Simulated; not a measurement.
# SnSe2: a single-point run

Aim: a sound single-point run of SnSe2. The structure is shown as the input types it. The cell is built on a prototype (3R-MoS2 type) and needn't be the phase found in nature.

Method: density functional or hybrid calculation with the settings of its input, plane waves.

## (1) The system as given

The structure is trigonal, space group R3m (No. 160). The conventional cell has a = 3.790 Å, b = 3.790 Å, c = 18.081 Å, α = 90.00°, β = 90.00°, γ = 120.00°. Sn (site symmetry 3m) is surrounded by 6 Se at 2.77 to 2.78 Å. Around Se (site symmetry 3m) lie 3 Sn at 2.78 Å. Around Se (site symmetry 3m) lie 3 Sn at 2.77 Å.

Coordinates:

```xyz
3
Lattice="1.8950 1.0941 6.0269 -1.8950 1.0941 6.0269 0.0000 -2.1882 6.0269" Properties=species:S:1:pos:R:3 pbc="T T T"
Sn    0.0000    0.0000   -0.0041
Se    0.0000    0.0000    7.7363
Se    0.0000    0.0000    4.3217
```

## (2) The calculation

The input, input.yaml:

```yaml
crystal:
  lattice:
    - [1.8950116506, 1.0940854866, 6.0269119705]
    - [-1.8950116506, 1.0940854866, 6.0269119705]
    - [0.0, -2.1881709732, 6.0269119705]
  atoms:
    - { symbol: Sn, position: [-0.0002292479, -0.0002292479, -0.0002292479] }
    - { symbol: Se, position: [0.427874702, 0.427874702, 0.427874702] }
    - { symbol: Se, position: [0.2390212128, 0.2390212128, 0.2390212128] }
kpoints:
  mp_grid: { grid: [6, 6, 6] }
hamiltonian:
  xc: pbe
scf:
  occupations: { method: methfessel_paxton, width: 1.5 }
  n_extra_bands: 4
output:
  forces: true
  stress: true
  eigenvalues: true
```

Launch:

```sh
dft run input.yaml --threads 4 --pin off --max-ram 3686MiB --backend cpu --events-out ev --progress --plain --runs-dir out
```

What happens when this is run?

This run ends as converged. Convergence says nothing about whether the input makes sense.

Look at the input: scf.occupations.width is 1.5. Occupations are smeared over electronvolts, wider than many features of the bands.

The test: set scf.occupations.width to 0.2.

Cost: of two timed runs behind this (inputs of 3 atoms), the shorter took 2.9 s of wall time and the longer 3.5 s, on 4 threads of Arm Neoverse N1. The hosts were shared, so the times are rough. The program was a development build.
